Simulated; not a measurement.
A run of the program is set up as follows.

File input:

```
crystal:
  lattice:
    - [0.0, 2.58377713, 2.58377713]
    - [2.58377713, 0.0, 2.58377713]
    - [2.58377713, 2.58377713, 0.0]
  atoms:
    - { symbol: Ag, position: [0.5, 0.5, 0.5] }
    - { symbol: Au, position: [0.0, 0.0, 0.0] }
hamiltonian:
  xc: b3lyp
  pseudopotentials: { kind: paw }
kpoints:
  mp_grid: { grid: [5, 5, 5] }
scf:
  occupations: { method: fermi_dirac, width: 0.05 }
output:
  forces: true
  stress: true
  eigenvalues: true
relax:
  f_tol: 0.01
  max_steps: 40
  cell: { stress_tol: 0.05 }
```

Task: Estimate the relaxed volume.

Result: 22.08 Å³/atom.

Task: Estimate the space group after relaxing (to 0.05 Å).

Result: Fm-3m (No. 225).

Task: What does it give for the band gap on the k mesh?

Result: None (metal or under the smearing width).

Task: Predict the relaxed cell.

Result: a = 3.967 Å, b = 3.967 Å, c = 3.967 Å, α = 60.00°, β = 60.00°, γ = 60.00°.

The path:
| step | energy change (eV) | largest force (eV/Å) | volume (Å³) |
| --- | --- | --- | --- |
| 1 | 0.0000 | 0.0000 | 34.50 |
| 2 | -0.6501 | 0.0000 | 39.79 |
| 3 | -0.7441 | 0.0000 | 42.31 |
| 4 | -0.7600 | 0.0000 | 43.91 |
| 5 | -0.7601 | 0.0000 | 44.06 |
| 6 | -0.7651 | 0.0000 | 44.06 |
| 7 | -0.7651 | 0.0000 | 44.15 |
| 8 | -0.7653 | 0.0000 | 44.15 |

Caveat: the k mesh is coarse (spacing up to 0.42 Å⁻¹), so the values aren't converged, least of all with exact exchange; the volume moved by over 15 %; the plane-wave basis is chosen anew once the cell has moved, so the energies of steps on either side of that aren't comparable; the PAW data sets come from PBE, with cores solved anew for the run's functional, which leaves a small shift of forces and pressure. Spin-orbit coupling is left out, which matters for the levels of Au.

Run time: the B3LYP cell relaxation behind this (2 atoms in its input) took 75 s of wall time on one NVIDIA H100 GPU, with 2 threads of AMD EPYC 7R13 (Zen 3). The host was shared, and the program was a development build.
